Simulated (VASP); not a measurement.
# Settings for TiO₂: optical spectrum of independent particles

TiO₂, P4_2/mnm (no. 136), 6 atoms in the cell. LDA, independent-particle dielectric function; PAW potentials Ti_sv, O (LDA set). VASP 6.6.1.

Wanted: ε at zero frequency, electronic within 1 %; spectrum (imaginary part of ε) within 10 %.

POSCAR:
```
TiO2
1.0
    4.5998373239      0.0000000000      0.0000000000
    0.0000000000      4.5998373239      0.0000000000
    0.0000000000      0.0000000000      2.9592135600
Ti O
2 4
Direct
    0.0000000000      0.0000000000      0.5000000000
    0.5000000000      0.5000000000      0.0000000000
    0.3043213200      0.3043213200      0.5000000000
    0.1956786800      0.8043213200      0.0000000000
    0.8043213200      0.1956786800      0.0000000000
    0.6956786800      0.6956786800      0.5000000000
```

The series start from Bands in all (NBANDS): 54; Plane-wave cutoff (eV): 450; Energy points: 2000; k mesh: 6 × 6 × 9; Precision mode: Accurate; Electronic algorithm: Normal. Each series keeps the choices made before it, and each single choice may use up half of a tolerance. Times cover all steps of a run.

## Bands in all (NBANDS)

| Bands in all (NBANDS) | ε at zero frequency, electronic | Spectrum (imaginary part of ε), largest deviation against the largest value | Time (s) |
|---|---|---|---|
| 33 | 7.303 | 15 % | 14 |
| 42 | 8.033 | 6.3 % | 15 |
| 54 | 8.259 | 1.4 % | 16 |
| 72 | 8.318 | 1.4 % | 18 |
| 96 | 8.34 | 1.2 % | 21 |
| 144 (reference) | 8.353 | 0 % | 26 |

## Plane-wave cutoff (eV)

| Plane-wave cutoff (eV) | ε at zero frequency, electronic | Spectrum (imaginary part of ε), largest deviation against the largest value | Time (s) |
|---|---|---|---|
| 240 | 8.08 | 28 % | 7.7 |
| 300 | 8.236 | 5.7 % | 13 |
| 360 | 8.277 | 2.4 % | 16 |
| 450 | 8.318 | 0.35 % | 18 |
| 540 (reference) | 8.326 | 0 % | 25 |

## Energy points

| Energy points | ε at zero frequency, electronic | Spectrum (imaginary part of ε), largest deviation against the largest value | Time (s) |
|---|---|---|---|
| default | 8.319 | 33 % | 18 |
| 1500 | 8.318 | 1.1 % | 17 |
| 2000 | 8.318 | 0.26 % | 18 |
| 4000 (reference) | 8.318 | 0 % | 18 |

## k mesh

| k mesh | ε at zero frequency, electronic | Spectrum (imaginary part of ε), largest deviation against the largest value | Time (s) |
|---|---|---|---|
| 3 × 3 × 4 | 8.548 | 27 % | 11 |
| 4 × 4 × 5 | 8.384 | 35 % | 12 |
| 5 × 5 × 7 | 8.345 | 17 % | 13 |
| 6 × 6 × 9 | 8.318 | 10 % | 17 |
| 8 × 8 × 12 | 8.313 | 5.8 % | 28 |
| 10 × 10 × 15 (reference) | 8.312 | 0 % | 46 |

## Precision mode

| Precision mode | ε at zero frequency, electronic | Spectrum (imaginary part of ε), largest deviation against the largest value | Time (s) |
|---|---|---|---|
| Accurate | 8.312 | 0 % | 46 |
| Normal | 8.312 | 0.009 % | 27 |
| Single | 8.312 | 0.009 % | 40 |

## Electronic algorithm

| Electronic algorithm | ε at zero frequency, electronic | Spectrum (imaginary part of ε), largest deviation against the largest value | Time (s) |
|---|---|---|---|
| Normal | 8.312 | 0 % | 27 |
| Fast | 8.312 | 0.28 % | 37 |

## Question

The rows run from the loosest to the tightest (no order: precision mode, electronic algorithm). For each series: choose the loosest value from which every tighter one stays within half of the tolerance; where there is no order, keep the first row unless others stay within half of the tolerance and take at least 30 % less time, and then take the fastest.

## Answer

- Bands in all (NBANDS): 72
- Plane-wave cutoff (eV): 450
- Energy points: 1500
- k mesh: 10 × 10 × 15, the tightest run, since the next looser one is off by more than half of the tolerance (convergence isn't shown beyond it)
- Precision mode: Normal
- Electronic algorithm: Normal

## All choices together

| Input | ε at zero frequency, electronic | Spectrum (imaginary part of ε), largest deviation against the largest value | Time (s) |
|---|---|---|---|
| bands, energy points, smearing and complex shift left to the defaults, ground-state mesh (naive) | 5.417 | 66 % | 13 |
| chosen settings | 8.312 | 0.66 % | 27 |
| reference settings throughout | 8.354 | 0 % | 103 |

The chosen settings stay within the tolerance of the reference run, but the reference itself isn't shown to be converged in: k mesh.

## The input

INCAR.step1:
```
SYSTEM = TiO2
PREC     = Normal         ! precision mode
ENCUT    = 450            ! plane-wave cutoff, eV
ISMEAR   = 0              ! smearing method
SIGMA    = 0.02           ! smearing width, eV
EDIFF    = 1E-7           ! SCF threshold, eV
LASPH    = .True.         ! aspherical terms in the spheres
KPAR     = 4            
LWAVE    = .False.        ! write WAVECAR
LCHARG   = .True.         ! write CHGCAR
GGA      = CA             ! functional
```

INCAR.step2:
```
SYSTEM = TiO2
PREC     = Normal         ! precision mode
ENCUT    = 450            ! plane-wave cutoff, eV
ISMEAR   = 0              ! smearing method
SIGMA    = 0.05           ! smearing width, eV
EDIFF    = 1E-6           ! SCF threshold, eV
LASPH    = .True.         ! aspherical terms in the spheres
KPAR     = 4            
LWAVE    = .False.        ! write WAVECAR
LCHARG   = .False.        ! write CHGCAR
ICHARG   = 11             ! starting density
LOPTICS  = .True.         ! frequency-dependent dielectric function
NBANDS   = 72             ! bands
NEDOS    = 1500           ! points of the DOS
CSHIFT   = 0.1          
ALGO     = Normal         ! electronic algorithm
GGA      = CA             ! functional
```

KPOINTS.step1:
```
k-points
0
Gamma
  6 6 9
```

KPOINTS.step2:
```
Automatic mesh
0
Gamma
  10 10 15
  0 0 0
```

Commands (each step's output is kept before the next begins):
```
cat potpaw_LDA.64/Ti_sv/POTCAR potpaw_LDA.64/O/POTCAR > POTCAR
cp INCAR.step1 INCAR
cp KPOINTS.step1 KPOINTS
mpirun -np 4 vasp_std > vasp.out
cp INCAR.step2 INCAR
cp KPOINTS.step2 KPOINTS
mpirun -np 4 vasp_std > vasp.out
```

Limits: The pull between electron and hole is left out; the onset follows the functional's gap, which semilocal functionals usually make too small; ε and the spectrum are means over the tensor's diagonal, which can differ by direction here; spectra are compared up to 20 eV.

The chosen input took VASP 6.6.1 27 s on 4 cores (Intel Xeon 6975P-C (Granite Rapids)), a shared host.

## An input that fails: CSHIFT 1.5

It runs to its end, but against the unchanged starting input it is off by 9.4 % in the ε at zero frequency, electronic, 62 % in the spectrum (imaginary part of ε).

Changes against the starting input:
```
(step 2)
- CSHIFT = 0.1
+ CSHIFT = 1.5
```
